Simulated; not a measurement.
**PbO: a single-point run**

Wanted: a converged single-point run for PbO, and a check of what comes out. The structure is shown as the input types it. The cell is built on a prototype (h-MgO type) and needn't be the phase found in nature.

Method: density functional or hybrid calculation with the settings of its input, plane waves.

2 further runs of the same task are left out: 1 for a known fault of the program, 1 that didn't finish.

### 1 Starting point

Symmetry: P6_3/mmc, No. 194, hexagonal system. The conventional cell has a = 4.260 Å, b = 4.260 Å, c = 5.277 Å, α = 90.00°, β = 90.00°, γ = 120.00°. Pb (site symmetry -6m2) has 5 O at 2.46 to 2.64 Å as nearest neighbours. O (site symmetry -6m2) is surrounded by 5 Pb at 2.46 to 2.64 Å.

As a file:

```cif
data_structure
_symmetry_space_group_name_H-M 'P 1'
_symmetry_Int_Tables_number 1
_cell_length_a 4.2603
_cell_length_b 4.2603
_cell_length_c 5.2768
_cell_angle_alpha 90.000
_cell_angle_beta 90.000
_cell_angle_gamma 120.000
_cell_volume 82.94
loop_
_atom_site_label
_atom_site_type_symbol
_atom_site_fract_x
_atom_site_fract_y
_atom_site_fract_z
_atom_site_occupancy
Pb1 Pb 0.33333 0.66667 0.25000 1
Pb2 Pb 0.66667 0.33333 0.75000 1
O1 O 0.66667 0.33333 0.25000 1
O2 O 0.33333 0.66667 0.75000 1
```

### 2 Running it

input.yaml

```yaml
crystal:
  lattice:
    - [4.2603255194, 0.0, 0.0]
    - [-2.1301627597, 3.6895501282, 0.0]
    - [0.0, 0.0, 5.2767566803]
  atoms:
    - { symbol: Pb, position: [0.3333333333, 0.6666666667, 0.25] }
    - { symbol: Pb, position: [0.6666666667, 0.3333333333, 0.75] }
    - { symbol: O, position: [0.6666666667, 0.3333333333, 0.25] }
    - { symbol: O, position: [0.3333333333, 0.6666666667, 0.75] }
kpoints:
  mp_grid: { grid: [6, 6, 4] }
hamiltonian:
  xc: pbesol
scf:
  occupations: { method: gaussian, width: 1.5 }
  n_extra_bands: 5
output:
  forces: true
  stress: true
  eigenvalues: true
```

Command:

```
$ dft run input.yaml --threads 4 --pin off --max-ram 3686MiB --backend cpu --events-out ev --progress --plain --runs-dir out
```

What happens when this is run?

The program finished normally. Convergence says nothing about whether the input makes sense.

The suspect setting: scf.occupations.width is 1.5. The width is far wider than usual, so occupations near the Fermi level are blurred and the entropy term grows.

To check: set scf.occupations.width to 0.2.

Time and hardware: of two timed runs behind this (inputs of 4 atoms), the shorter took 1.1 s of wall time and the longer 1.7 s, on 4 threads (processor not recorded). The program was a development build.
